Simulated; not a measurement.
**From HSE06 to G0W0: MoP2SeS (van der Waals superlattice) (P3m1)**

Aim: the quasiparticle gap of MoP2SeS (van der Waals superlattice) (P3m1), starting from HSE06.

Method: HSE06, then G0W0 on it, plane waves, PAW, in the unnamed code.

The structure was built from a prototype and need not be the compound's stable phase.

### Step 1. The structure

The structure is trigonal, space group P3m1 (No. 156). The conventional cell has a = 3.225 Å, b = 3.225 Å, c = 11.130 Å, α = 90.00°, β = 90.00°, γ = 120.00°. Nearest to Mo lie 3 S at 2.41 Å and 3 Se at 2.53 Å. Nearest to S lie 3 Mo at 2.41 Å. Nearest to Se lie 3 Mo at 2.53 Å. P has 3 P at 2.24 Å nearest. Nearest to P lie 3 P at 2.24 Å. Farther neighbours and most contacts between anions are not listed.

The structure was relaxed with PBE-D3(BJ). The runs that relaxed it are not among those shown.

The logs state that the PAW files were generated under PBE.

### Step 2. HSE06 levels on the mesh and at listed points

HSE06 mixes in a quarter of exact exchange at short range.

This step: DFT, HSE06, plane waves, PAW; PAW set soft_1.

The input, input.yaml:

```yaml
crystal:
  lattice:
    - [3.2245723348, 0.0, 0.0]
    - [-1.6122861674, 2.7925615582, 0.0]
    - [0.0, 0.0, 11.1299466039]
  atoms:
    - { symbol: Mo, position: [0.3333333333, 0.6666666667, 0.3168091906] }
    - { symbol: S, position: [0.6666666667, 0.3333333333, 0.4543333109] }
    - { symbol: Se, position: [0.6666666667, 0.3333333333, 0.1635179818] }
    - { symbol: P, position: [0.6666666667, 0.3333333333, 0.8299662932] }
    - { symbol: P, position: [0.3333333333, 0.6666666667, 0.7176136603] }
kpoints:
  mp_grid: { grid: [6, 6, 2] }
  band_path:
    path:
      - [0.0, 0.0, 0.0]
      - [0.5, 0.0, 0.0]
      - [0.33333333, 0.33333333, 0.0]
      - [0.0, 0.0, 0.5]
      - [0.5, 0.0, 0.5]
      - [0.33333333, 0.33333333, 0.5]
    npoints: 1
hamiltonian:
  xc: hse06
  pseudopotentials: { kind: paw, paw: { folder: soft_1 } }
scf:
  occupations: { method: fixed }
  n_extra_bands: 5
output:
  eigenvalues: true
```

Command:

```console
dft run input.yaml --threads 3 --pin off --max-ram 92160MiB --backend cuda --events-out ev --progress --plain --runs-dir out --devices 1 --max-vram 13GiB
```

Numbers of over 12 decimals in the logs are rounded to 6 here.

What it wrote:

```text
scf.n_extra_bands = 5 over 23 filled bands (N_el = 46.0): the run solves 28 bands
GPUs: using 1 of 1 available (devices: 1).
Engine: dft, x86_64-unknown-linux-gnu
Pseudopotentials: kind: paw
Pseudopotential: Mo, paw, valence charge 14, recommended cutoff 420 eV (normal), soft_1/Mo.paw
Pseudopotential: S, paw, valence charge 6, recommended cutoff 420 eV (normal), soft_1/S.paw
Pseudopotential: Se, paw, valence charge 16, recommended cutoff 420 eV (normal), soft_1/Se.paw
Pseudopotential: P, paw, valence charge 5, recommended cutoff 420 eV (normal), soft_1/P.paw
Functional definition: HSE06
  parameter a = 0.25
  parameter omega = 0.11/bohr
  exchange = pbe_x - a*pbe_x_sr(omega) + a*exact_x_sr(omega)
  correlation = pbe_c
davidson cushion auto → on  (no smearing: the cushion is to keep the highest requested band from converging to the state above it; pin scf.eigensolver.cushion to override)
device memory: the entry about to start is reckoned to put 0.9 GiB on a device that reports 23.8 GiB free (of which the cap on the GPU budget leaves the run 13.0 GiB)
GPU FFT provider: cuFFT
GPU libraries: cuBLAS 13.8.2, cuFFT 12.4.0, cuSOLVER 12.3.4
Crystal: 5 atoms, lattice volume = 100.223 Å³
Basis set: ecut = 420 eV, 1993 PW (Γ)
Bands: 28, of which v1, the nominal top of the filled ones, is band 23 counted from 1 (22 counted from 0)
Symmetry: 6 space group operations
Space group: P3m1 (ITA 156), of the structure as read, at distance tolerance 4.6e-5 Å
k-points: 14 of 72 (time reversal used)
Non-local potential: Mo, projectors of the file, l = 0: 3, l = 1: 2, l = 2: 2, l = 3: 1
Non-local potential: S, projectors of the file, l = 0: 2, l = 1: 2, l = 2: 1
Non-local potential: Se, projectors of the file, l = 0: 2, l = 1: 2, l = 2: 3, l = 3: 1
Non-local potential: P, projectors of the file, l = 0: 2, l = 1: 2, l = 2: 1
PAW form: soft (Blöchl's): semilocal exchange-correlation on the pseudo side does not see the compensation charge
PAW frozen core: Mo, regenerated for the run's functional, and the local potential with it (the file was generated under x = pbe(κ = 0.804, μ = 0.219515), c = pbe(β = 0.066725))
PAW frozen core: S, regenerated for the run's functional, and the local potential with it (the file was generated under x = pbe(κ = 0.804, μ = 0.219515), c = pbe(β = 0.066725))
PAW frozen core: Se, regenerated for the run's functional, and the local potential with it (the file was generated under x = pbe(κ = 0.804, μ = 0.219515), c = pbe(β = 0.066725))
PAW frozen core: P, regenerated for the run's functional, and the local potential with it (the file was generated under x = pbe(κ = 0.804, μ = 0.219515), c = pbe(β = 0.066725))
PAW one-centre angular grid: Mo, 590 points (default); XC on 64 Gauss nodes
PAW one-centre angular grid: S, 110 points (default); XC on 64 Gauss nodes
PAW one-centre angular grid: Se, 590 points (default); XC on 64 Gauss nodes
PAW one-centre angular grid: P, 110 points (default); XC on 64 Gauss nodes
Initial density: superposition of atomic densities (chi_scale 0.1, normalization cell), built separately for each of the 2 bonded fragments (scf.initial_density.interfragment_charge_transfer: auto; true builds it for the cell as a whole; a typed value also counts as a typed key of the start: scf.initial_density.chi_scale says what that changes, if anything)
Initial wavefunctions: pseudopotential atomic-orbital guess
GPU buffer pool allocated for 43200 grid points (all kernels)
GPU transforms: local potential and band sums: pruned to the plane-wave sphere, on 24×24×75
Functional: x = pbe(κ = 0.804, μ = 0.219515), c = pbe(β = 0.066725), warm-up for x = pbe(κ = 0.804, μ = 0.219515) + 0.25 (exact − pbe) at short range (hse, ω = 0.207870 Å⁻¹), c = pbe(β = 0.066725); HSE06 as pw.x's `hse` composes it (authors' and Libxc's form: `xc: wpbeh`)
SCF iter   1: F=—  HF=-12841.594199 eV  |F-HF|=—  |Δ(HF+E_count)|=         —  Δρ=4.47e-2  dr2=4.56e0  ethr=1.00e-1  ⟨swp⟩=4.1  Hψ=1180  notcnv=0
preconditioner: auto → none  [insulator: Δε(μ)=0.427 eV  Ē_g=8.169 eV  n_scr=26 (ndim 8)  ℏωp=19.6 eV  f_vac=0.034]
SCF iter   2: F=—  HF=-12843.458708 eV  |F-HF|=—  |Δ(HF+E_count)|=    1.86e0  Δρ=5.13e-2  dr2=2.69e1  ethr=9.92e-3  ⟨swp⟩=5.3  Hψ=1199  notcnv=0  defer=1
SCF iter   3: F=—  HF=-12841.402458 eV  |F-HF|=—  |Δ(HF+E_count)|=    2.06e0  Δρ=2.94e-2  dr2=6.78e0  ethr=9.92e-3  ⟨swp⟩=4.0  Hψ=1084  notcnv=0
iter 4 solved again at ethr=8.51e-4 eV; its pass at ethr=9.92e-3 eV (dr2=3.91e-1 eV) is discarded
SCF iter   4: F=—  HF=-12840.767432 eV  |F-HF|=—  |Δ(HF+E_count)|=   6.35e-1  Δρ=1.08e-2  dr2=3.88e-1  ethr=8.51e-4  ⟨swp⟩=2.5  Hψ=1766  notcnv=0
SCF iter   5: F=—  HF=-12840.720079 eV  |F-HF|=—  |Δ(HF+E_count)|=   4.74e-2  Δρ=5.22e-3  dr2=7.48e-2  ethr=8.44e-4  ⟨swp⟩=3.4  Hψ=915  notcnv=0
SCF iter   6: F=—  HF=-12840.719434 eV  |F-HF|=—  |Δ(HF+E_count)|=   6.45e-4  Δρ=4.42e-3  dr2=6.05e-2  ethr=1.63e-4  ⟨swp⟩=3.6  Hψ=995  notcnv=0
SCF iter   7: F=—  HF=-12840.712622 eV  |F-HF|=—  |Δ(HF+E_count)|=   6.81e-3  Δρ=1.73e-3  dr2=6.75e-3  ethr=1.32e-4  ⟨swp⟩=2.2  Hψ=871  notcnv=0
SCF iter   8: F=—  HF=-12840.711934 eV  |F-HF|=—  |Δ(HF+E_count)|=   6.88e-4  Δρ=3.67e-4  dr2=2.24e-4  ethr=1.47e-5  ⟨swp⟩=3.0  Hψ=943  notcnv=0
SCF iter   9: F=-12840.711912 eV  HF=-12840.711929 eV  |F-HF|=1.65e-5  |Δ(HF+E_count)|=   5.25e-6  Δρ=1.64e-4  dr2=2.77e-5  ethr=4.87e-7  ⟨swp⟩=3.9  Hψ=1132  notcnv=0
SCF 1 stopped early in 9 iterations: F = -12840.711912 eV  dr2 = 2.77e-5
  greatest PAW one-centre occupation: 1.000 electrons in one spin orbital (limit 2), on the Se atom at site 2 (counted from 0), in its partial waves of l = 2
device memory: the entry about to start is reckoned to put 1.6 GiB (of the 1.6 GiB reckoned in all, the device holds 0.1 GiB already) on a device that reports 23.7 GiB free (of which the cap on the GPU budget leaves the run 12.9 GiB)
GPU FFT provider: cuFFT
GPU libraries: cuBLAS 13.8.2, cuFFT 12.4.0, cuSOLVER 12.3.4
Initial density: handed on by an earlier stage of this run
Initial wavefunctions: those handed on with the density
GPU buffer pool allocated for 43200 grid points (all kernels)
GPU transforms: local potential and band sums: pruned to the plane-wave sphere, on 24×24×75
Functional: x = pbe(κ = 0.804, μ = 0.219515) + 0.25 (exact − pbe) at short range (hse, ω = 0.207870 Å⁻¹), c = pbe(β = 0.066725); HSE06 as pw.x's `hse` composes it (authors' and Libxc's form: `xc: wpbeh`)
Exchange kernel: α = 0.2500, screened, ω = 0.2079 Å⁻¹, Wigner–Seitz truncation, v(0) = 1044.6406 eV·Å³, q-mesh 6×6×2, nearest image of the exchange supercell L = 19.35 Å, pair-density grid 15×15×48, without the augmentation charges, whose exchange is taken in its separable form by FFT convolution over the k-point mesh (sized by the pseudopotential files, 20×20×75 at the most), smooth part of the exact exchange by density-matrix convolution in up to 3.83 GiB of GPU memory as planned if the GPU has room (build and FFT work areas not counted)
Frozen-core exchange: fock
[...]
preconditioner: auto → none  [insulator: Δε(μ)=1.121 eV  Ē_g=9.429 eV  n_scr=26 (ndim 8)  ℏωp=19.6 eV  f_vac=0.055]
[...]
SCF iter   3: F=—  HF=-12845.569432 eV  |F-HF|=—  |Δ(HF+E_count)|=   6.73e-2  Δρ=1.96e-3  dr2=6.93e-3  ethr=6.01e-7  ⟨swp⟩=6.0  Hψ=1870  notcnv=0
SCF iter   4: F=—  HF=-12845.581594 eV  |F-HF|=—  |Δ(HF+E_count)|=   1.22e-2  Δρ=1.26e-3  dr2=1.95e-3  ethr=6.01e-7  ⟨swp⟩=4.6  Hψ=1450  notcnv=0
SCF iter   5: F=—  HF=-12845.581112 eV  |F-HF|=—  |Δ(HF+E_count)|=   4.82e-4  Δρ=2.84e-4  dr2=1.55e-4  ethr=6.01e-7  ⟨swp⟩=4.0  Hψ=1322  notcnv=0
SCF iter   6: F=—  HF=-12845.581620 eV  |F-HF|=—  |Δ(HF+E_count)|=   5.08e-4  Δρ=2.68e-4  dr2=1.75e-4  ethr=1.91e-7  ⟨swp⟩=4.0  Hψ=1160  notcnv=0
SCF iter   7: F=-12845.581586 eV  HF=-12845.581587 eV  |F-HF|=1.21e-6  |Δ(HF+E_count)|=   3.33e-5  Δρ=3.76e-5  dr2=5.80e-6  ethr=1.91e-7  ⟨swp⟩=3.0  Hψ=999  notcnv=0
SCF 2 stopped early in 7 iterations: F = -12845.581586 eV  dr2 = 5.80e-6
hybrid outer 1: dexx = +1.661e-2 eV, tail = 7.92e-5 eV
GPU FFT provider: cuFFT
GPU libraries: cuBLAS 13.8.2, cuFFT 12.4.0, cuSOLVER 12.3.4
GPU buffer pool allocated for 43200 grid points (all kernels)
GPU transforms: local potential and band sums: pruned to the plane-wave sphere, on 24×24×75
Exchange kernel: α = 0.2500, screened, ω = 0.2079 Å⁻¹, Wigner–Seitz truncation, v(0) = 1044.6406 eV·Å³, q-mesh 6×6×2, nearest image of the exchange supercell L = 19.35 Å, pair-density grid 15×15×48, without the augmentation charges, whose exchange is taken in its separable form by FFT convolution over the k-point mesh (sized by the pseudopotential files, 20×20×75 at the most), smooth part of the exact exchange by density-matrix convolution in up to 3.83 GiB of GPU memory as planned if the GPU has room (build and FFT work areas not counted)
Frozen-core exchange: fock
SCF iter   1: F=—  HF=-12845.581659 eV  |F-HF|=—  |Δ(HF+E_count)|=         —  Δρ=5.64e-5  dr2=6.35e-6  ethr=8.61e-7  ⟨swp⟩=2.1  Hψ=870  notcnv=0
preconditioner: auto → none  [insulator: Δε(μ)=1.256 eV  Ē_g=9.362 eV  n_scr=26 (ndim 8)  ℏωp=19.6 eV  f_vac=0.056]
iter 2 solved again at ethr=6.45e-10 eV; its pass at ethr=1.19e-8 eV (dr2=2.97e-7 eV) is discarded
SCF iter   2: F=—  HF=-12845.581659 eV  |F-HF|=—  |Δ(HF+E_count)|=   6.99e-8  Δρ=1.69e-5  dr2=4.49e-7  ethr=6.45e-10  ⟨swp⟩=2.5  Hψ=2148  notcnv=0
SCF iter   3: F=—  HF=-12845.581660 eV  |F-HF|=—  |Δ(HF+E_count)|=   1.23e-6  Δρ=1.30e-5  dr2=2.67e-7  ethr=6.45e-10  ⟨swp⟩=4.4  Hψ=1183  notcnv=0  defer=2
SCF iter   4: F=-12845.581660 eV  HF=-12845.581660 eV  |F-HF|=1.24e-8  |Δ(HF+E_count)|=   3.97e-8  Δρ=4.26e-6  dr2=2.77e-8  ethr=5.53e-10  ⟨swp⟩=2.4  Hψ=874  notcnv=0
SCF 3 converged in 4 iterations: F = -12845.581660 eV  dr2 = 2.77e-8
hybrid outer 2: dexx = +1.727e-6 eV, tail = 8.32e-8 eV, Δε = 4.92e-3 eV (about 2.76e-4 eV left of the loop's levels)
the search or the solves at the SCF's close seem to have found levels that the self-consistency loop had missed (the run counts 1). By its estimate they hold under 1e-12 electrons; where the run keeps them, the occupations were computed again with them
device memory: the entry about to start is reckoned to put 0.5 GiB on a device that reports 18.7 GiB free (of which the cap on the GPU budget leaves the run 13.0 GiB)
NSCF: frozen V_eff on 6 k-points
hybrid SCF converged: 2 outer / 11 inner (+9 warm-up), last move |dexx| = 1.73e-6 eV, tail = 8.32e-8 eV
Stability not checked: this state was not tested for a lower state beside it, because the functional holds exact exchange (a hybrid, or Hartree-Fock), whose exchange loop this test does not read (fock_operator; see scf.lower_state_search)
Free energy (F): -12845.581661 eV
Frozen-core exchange: fock
Harris-Foulkes:  -12845.581661 eV  (|F-HF|=1.24e-8)
Internal energy: -12845.581661 eV  (E = F + TS)
E sigma→0 (E₀):  -12845.581661 eV
Fermi energy:    8.878586 eV
--- Per-component energies (eV) ---
  E_band       = -657.442360
  E_kinetic    = 774.307313
  E_local      = -7976.805444  (includes V_loc(G=0)·N_el)
  E_nonlocal   = -111.156023
  E_hartree    = 3816.900025
  E_xc         = -400.081499
  E_vxc        = -413.388073  (∫ρ·V_xc dr)
  E_exx        = -137.454143  (= α·E_x^exact, valence–valence)
  E_paw        = -7026.530147  (= ΣΔE_a)
  E_vpaw       = -289.288583  (= ΣTr[D̂ρ^β])
  E_aug_tail   = -0.000330  (compensation charges beyond the density's cutoff)
  E_ewald      = -1783.006539
  E_core_change = -1.754873  (= ΣΔE_core)
  E_smearing   = -0.000000  (= −TS)
  E_closure    = -0.000000  (closes the sum)
  Σ components = -12845.581661   (vs F -12845.581661, Δ=0.00e0)
--- Band table (eV; the first three rows and the last of 14) ---
  k-point 0: bands = [... 19 lower, 6.8230, 7.7043, 7.7043, 8.8786, 11.6713, 11.6713, 12.0447, 12.0447, ... 1 higher]
  k-point 1: bands = [... 19 lower, 7.6520, 7.7051, 7.7051, 8.6115, 11.6724, 11.6724, 12.0383, 12.0383, ... 1 higher]
  k-point 2: bands = [... 19 lower, 6.7891, 6.7993, 7.0023, 8.2653, 11.0398, 11.4619, 11.4850, 11.7023, ... 1 higher]
  k-point 13: bands = [... 19 lower, 5.5095, 5.7398, 5.7732, 8.1214, 10.2568, 10.2983, 11.6239, 12.2808, ... 1 higher]
```

The job ended after 28 s (1 × NVIDIA H100 80GB HBM3 (shared by 6 runs) with 3 threads of AMD EPYC 7R13 (Zen 3), shared host; peak memory 1.3 GiB; 39 s of CPU time).

Numbers from this step:

* gap: 1.255 eV
* valence top at: Γ
* conduction bottom at: K
* least direct gap: 1.997 eV
* exact-exchange fraction: 0.25

Over mesh and listed points the gap is 1.255 eV, from k = Γ to k = (0.333, 0.333, 0.000). The least direct gap found is 1.997 eV, at k = (0.333, 0.333, 0.000). The program's warnings for this run: metallic iterate.

(Part 1 of 2 ends here.)

[Paths, hosts, dates, memory and timing lines, banners, echoed tables and standing remarks are left out of the program output.]

[Logs are printed without paths, hosts, clocks, repeated set-up lines and the standing remarks that a program may print on its own settings, such as how far it seeks lower states.]

[Runs of the session that timed out or met a known fault of the program may be left out.]

[Cells called generated may have been cut or substituted from an entry of the Crystallography Open Database or the Materials Project.]

[Hosts, paths, dates, database ids (printed as entryN), source tags and the programs' standing remarks are cut or masked in the printed files.]

[Where an RPA ε∞ is given, it is that of the G0W0 mesh and is not shown converged in it. Names of k-points follow the symmetry that the program found, which can be lower than the space group named. Band edges on a path are those of the sampled points; other points can move an edge, and change direct to indirect where valleys lie close.]

[Hybrid gaps are those of their k-mesh and are not shown converged in it.]
